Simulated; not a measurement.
# Li3N: the cost of one run

Method: DFT r2SCAN, scalar-relativistic, plane waves, PAW.

## 1. The structure to begin with

Symmetry: P6/mmm, No. 191, hexagonal system. The conventional cell has a = 3.677 Å, b = 3.677 Å, c = 3.880 Å, α = 90.00°, β = 90.00°, γ = 120.00°. Li (site symmetry 6/mmm) is surrounded by 2 N at 1.94 Å. Around Li (site symmetry -6m2) lie 3 Li at 2.12 Å and 3 N at 2.12 Å. N (site symmetry 6/mmm) is surrounded by 8 Li at 1.94 to 2.12 Å.

As a file:

```cif
data_structure
_symmetry_space_group_name_H-M 'P6/mmm'
_symmetry_Int_Tables_number 191
_cell_length_a 3.6768
_cell_length_b 3.6768
_cell_length_c 3.8805
_cell_angle_alpha 90.000
_cell_angle_beta 90.000
_cell_angle_gamma 120.000
_cell_volume 45.43
loop_
_atom_site_label
_atom_site_type_symbol
_atom_site_symmetry_multiplicity
_atom_site_Wyckoff_symbol
_atom_site_fract_x
_atom_site_fract_y
_atom_site_fract_z
_atom_site_occupancy
Li1 Li 1 b 0.00000 0.00000 0.50000 1
Li2 Li 2 c 0.33333 0.66667 0.00000 1
N1 N 1 a 0.00000 0.00000 0.00000 1
```

The structure comes from the Crystallography Open Database.

(A quick probe on a coarse mesh, which set the mesh and smearing, is not shown.)

## 3. Reference: the cell as listed

input.yaml reads:

```yaml
crystal:
  lattice:
    - [3.67679, 0.0, 0.0]
    - [-1.838395, 3.1841935444, 0.0]
    - [0.0, 0.0, 3.88047]
  atoms:
    - { symbol: Li, position: [0.0, 0.0, 0.5] }
    - { symbol: Li, position: [0.3333333333, 0.6666666667, 0.0] }
    - { symbol: Li, position: [0.6666666667, 0.3333333333, 0.0] }
    - { symbol: "N", position: [0.0, 0.0, 0.0] }
basis:
  ecutwfc: 500
kpoints:
  mp_grid: { grid: [12, 12, 8] }
hamiltonian:
  xc: r2scan
scf:
  occupations: { method: gaussian, width: 0.02 }
output:
  forces: true
  stress: true
  eigenvalues: true
  populations: true
  write_density: true
  write_potential: true
  elf: true
  volumetric_format: npy
```

Launch:

```
dft run input.yaml --threads 1 --pin off --max-ram 3584MiB --backend cpu --events-out ev --progress --plain --runs-dir out
```

What time and memory should one allow on 1 thread of Arm Neoverse V2, shared host?

About 7.3 s, with a peak of 0.42 GiB.
